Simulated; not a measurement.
TlF, CsCl type, relaxed with r2SCAN in a plane-wave code. It is cubic, Pm-3m (No. 221); conventional cell a = 3.360 Å, 18.97 Å³ an atom. Tl has 8 F at 2.91 Å; F has 8 Tl at 2.91 Å.

The axes x, y and z are those of this cell:
```
CELL_PARAMETERS angstrom
3.36008 0.00000 0.00000
0.00000 3.36008 0.00000
0.00000 0.00000 3.36008
ATOMIC_POSITIONS crystal
Tl 0.00000 0.00000 0.00000
F 0.50000 0.50000 0.50000
```

Unstrained: r2SCAN gives an indirect gap of 1.725 eV, from R to X; the least direct gap is 2.209 eV at X. With HSE06 the valence top lies at R and the conduction bottom at X, 1.812 eV higher; the smallest vertical gap, at X, is 2.814 eV. Meshes: r2SCAN 8×8×8, HSE06 6×6×6. Strains are changes of length per length. After each strain the atoms were relaxed again with r2SCAN within the symmetry that the strain leaves, so tilts or polar shifts that break it weren't tested; points keep the names that they have in the unstrained zone. Note: simulated data, non-magnetic, for a generated structure that need not be the stable one.

Task: Apply biaxial -3.19 % in x and y, z held. How far does the gap move, against the unstrained cell?

Result: r2SCAN: the gap goes from 1.725 to 1.147 eV (-0.578 eV). HSE06: the gap goes from 1.812 to 1.172 eV (-0.640 eV). The r2SCAN energy rises by 14.7 meV an atom.

Task: Estimate what uniaxial -2.47 % along [111], other directions held does to the gap.

Result: r2SCAN: the gap goes from 1.725 to 1.529 eV (-0.196 eV). HSE06: the gap goes from 1.812 to 1.597 eV (-0.215 eV). The r2SCAN energy rises by 2.0 meV an atom.

Spin-orbit coupling is left out; in compounds of Pb, Bi, Tl or Hg it can lower a gap by up to about 1 eV, split its edges or invert the bands.

The meshes of the hybrids are coarse, so their gaps aren't converged to the digits shown.

Timing: 10 timed runs behind this (inputs of 2 atoms) took 2.7 s to 2.8 min of wall time each (median 20 s), on 2 to 4 threads of Intel Xeon at 2.5 GHz (Skylake/Cascade Lake), where recorded. Among them: r2SCAN single point (3 runs), 5.7 to 8.2 s each on 2 to 4 threads; r2SCAN relaxation, 13 s on 2 threads; HSE06 single point (3 runs), 1.9 to 2.8 min each on 2 to 4 threads. This isn't a like-for-like benchmark. Some hosts were shared, so the times are rough. The program was a development build.
